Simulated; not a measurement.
A crystal relaxed with r2SCAN in a plane-wave code has space group Pm (No. 6) and a = 5.189 Å, b = 3.196 Å, c = 5.591 Å, β = 90.3°.

| atom | site | x | y | z |
| --- | --- | --- | --- | --- |
| Xx | 1a | 0.0022 | 0.0000 | 0.3265 |
| Xx | 1b | 0.9986 | 0.5000 | 0.8409 |
| Xx | 1b | 0.5049 | 0.5000 | 0.1664 |
| In | 1a | 0.5009 | 0.0000 | 0.6633 |
| N | 1a | 0.6344 | 0.0000 | 0.3058 |
| N | 1b | 0.6417 | 0.5000 | 0.8642 |
| N | 1b | 0.1322 | 0.5000 | 0.1682 |
| N | 1a | 0.0852 | 0.0000 | 0.6647 |

The r2SCAN gap is direct at Γ: 2.60 eV. With PBE the gap is 2.15 eV and direct, at Γ. Meshes: r2SCAN 6×8×6, PBE 6×8×6. r2SCAN's ε∞ is 4.9, 4.7 and 4.8 along x, y and z.

Q: Which element is Xx?
A. B
B. Ga
C. Al
D. Tl

A: C. Xx is Al: Al3InN4 as one 8-atom ordering (Pm) on the wurtzite lattice. Al has 4 N at 1.91–1.95 Å; Al has 4 N at 1.86–1.95 Å; Al has 4 N at 1.84–1.93 Å; In has 4 N at 2.08–2.16 Å; N has 3 Al at 1.90–1.91 Å and 1 In at 2.12 Å; N has 2 Al at 1.84–1.86 Å and 2 In at 2.08 Å; N has 4 Al at 1.93–1.95 Å; N has 3 Al at 1.93–1.94 Å and 1 In at 2.16 Å.

All values are calculated for a non-magnetic cell, which may be hypothetical.

No spin-orbit coupling is included; it can move band edges with weight on the heavy atoms by tenths of an eV.

Time and hardware: 5 timed runs behind this (inputs of 8 atoms) took 9.2 s to 1.8 min of wall time each (median 36 s), on 4 threads of Arm Neoverse V2. For example: PBE band structure, 9.2 s; r2SCAN single point, 17 s; r2SCAN relaxation, 36 s; PBE relaxation, 36 s. This isn't a like-for-like benchmark. The hosts were shared, and the program was a development build.
